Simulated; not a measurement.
Input and command of a plane-wave DFT calculation:

```yaml
crystal:
  lattice:
    - [5.883283293, 0.0, 0.0]
    - [-2.9416416465, 5.0950727894, 0.0]
    - [0.0, 0.0, 4.7467399296]
  atoms:
    - { symbol: In, position: [0.5, 0.0, 0.0] }
    - { symbol: In, position: [0.5, 0.5, 0.0] }
    - { symbol: In, position: [0.0, 0.5, 0.0] }
    - { symbol: Hg, position: [0.0, 0.0, 0.0] }
    - { symbol: Hg, position: [0.3333333333, 0.6666666667, 0.5] }
    - { symbol: Hg, position: [0.6666666667, 0.3333333333, 0.5] }
basis:
  ecutwfc: 420
kpoints:
  mp_grid: { grid: [6, 6, 4] }
hamiltonian:
  xc: pbe
scf:
  occupations: { method: gaussian, width: 0.1 }
  lower_state_search: "off"
output:
  forces: true
  stress: true
  eigenvalues: true
```

```bash
dft run input.yaml --threads 1 --pin off --max-ram 2560MiB --backend cpu --events-out ev --progress --plain --runs-dir out
```

Processor: AMD EPYC (Zen 3), 1 thread, on a host shared with other jobs.

Estimate time, memory and problem size.

About 21 s on 1 thread of AMD EPYC (Zen 3) (shared host), peak memory 0.47 GiB. It solves 60 bands at 21 k points (the mesh reduced by the symmetry that the task leaves, which can be less than the crystal's) with about 2799 plane waves, in 7 SCF iterations.
